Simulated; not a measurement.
# MgTe: the band gap up the ladder of functionals

An exercise on one series of results from a longer session: the logs are not shown, and one member is left open.

The runs shown are made with an electronic-structure code. PAW datasets, plane waves. Values at 0 K without nuclear motion; spin polarisation is off, and the phase may be a hypothetical one.

### The structure to begin with

The cell was relaxed beforehand with r2SCAN.

It is cubic, Fm-3m (No. 225); conventional cell a = 5.951 Å, 26.34 Å³ an atom. Near Mg stand 6 Te at 2.98 Å; near Te stand 6 Mg at 2.98 Å.

Coordinates:

```
CELL_PARAMETERS angstrom
0.00000 2.97540 2.97540
2.97540 0.00000 2.97540
2.97540 2.97540 0.00000
ATOMIC_POSITIONS crystal
Mg 0.00000 0.00000 0.00000
Te 0.50000 0.50000 0.50000
```

The first run:

File input.yaml:

```yaml
crystal:
  lattice:
    - [0.0, 2.9754044234, 2.9754044234]
    - [2.9754044234, 0.0, 2.9754044234]
    - [2.9754044234, 2.9754044234, 0.0]
  atoms:
    - { symbol: Mg, position: [0.0, 0.0, 0.0] }
    - { symbol: Te, position: [0.5, 0.5, 0.5] }
kpoints:
  mp_grid: { grid: [8, 8, 8] }
  band_path:
    path:
      - [[0.0, 0.0, 0.0], [0.5, 7.385144593853e-35, 0.5], [0.625, 0.25, 0.625]]
      - [[0.375, 0.375, 0.75], [0.0, 0.0, 0.0], [0.5, 0.5, 0.5], [0.5, 0.25, 0.75], [0.5, 7.385144593853e-35, 0.5]]
    npoints: 10
hamiltonian:
  xc: pbe
scf:
  occupations: { method: fermi_dirac, width: 0.02 }
  n_extra_bands: 4
output:
  forces: true
  stress: true
  eigenvalues: true
```

The run is started by

```console
> dft run input.yaml --threads 2 --pin off --max-ram 2211MiB --backend cpu --events-out ev --progress --plain --runs-dir out
```

Among the steps run: PBE band path; r2SCAN; HSE06; PBE+SOC at the same geometry; PBE0; LDA at the same geometry; One-shot GW from PBE; Quasiparticle levels, G0W0@PBE; DDH-PBE0 at the same geometry; HSE06+SOC at the same geometry; Hartree-Fock at the same geometry; LC-ωPBE at the same geometry.

One of the session's tables, all rows but one given; the rest of the session is left out.

```
                     level  gap (eV)
                       PBE      0.45
                    r2SCAN      1.00
                     HSE06      1.07
                   PBE+SOC      0.17
                      PBE0      1.71
                       LDA      0.35
G0W0@PBE (157 empty bands)      1.22
G0W0@PBE (390 empty bands)      1.31
                  DDH-PBE0      1.00
                 HSE06+SOC         ?
              Hartree-Fock      6.22
                   LC-ωPBE      5.29
```

Q: Estimate the row for HSE06+SOC from the others.

The run gave: gap (eV): 0.76. In the column «gap (eV)» it lies between PBE (0.45) and r2SCAN (1.00).

Meshes: PBE 8×8×8, r2SCAN 8×8×8, HSE06 6×6×6, PBE+SOC 8×8×8, PBE0 6×6×6, LDA 8×8×8, DDH-PBE0 6×6×6, HSE06+SOC 4×4×4, Hartree-Fock 6×6×6, LC-ωPBE 6×6×6.

What this shows: PBE+SOC gives the least gap, 0.17 eV, and Hartree-Fock the largest, 6.22 eV. Against G0W0@PBE, PBE is short by 0.86 eV, at 34 % of it, and r2SCAN 76 %. PBE0 lies 0.64 eV above HSE06, which differs from it by screening the long-range exchange. Hartree-Fock lies above G0W0@PBE by 4.9 eV. No extrapolation in bands, cutoff or mesh was made for G0W0.

Limits of these values: Warnings in the runs' records: stress exchange threshold loose, stress scf threshold loose.

Timing: 12 timed runs behind this (inputs of 2 atoms) took 0.96 to 90 s of wall time each (median 36 s), on 2 threads of Arm Neoverse V2. For example: LDA single point, 0.96 s; PBE band structure, 1.2 s; r2SCAN single point, 2.6 s; LC-wPBE single point, 23 s; PBE0 single point, 49 s; HSE06 single point, 50 s. This isn't a like-for-like benchmark. The hosts were shared, and the program was a development build.
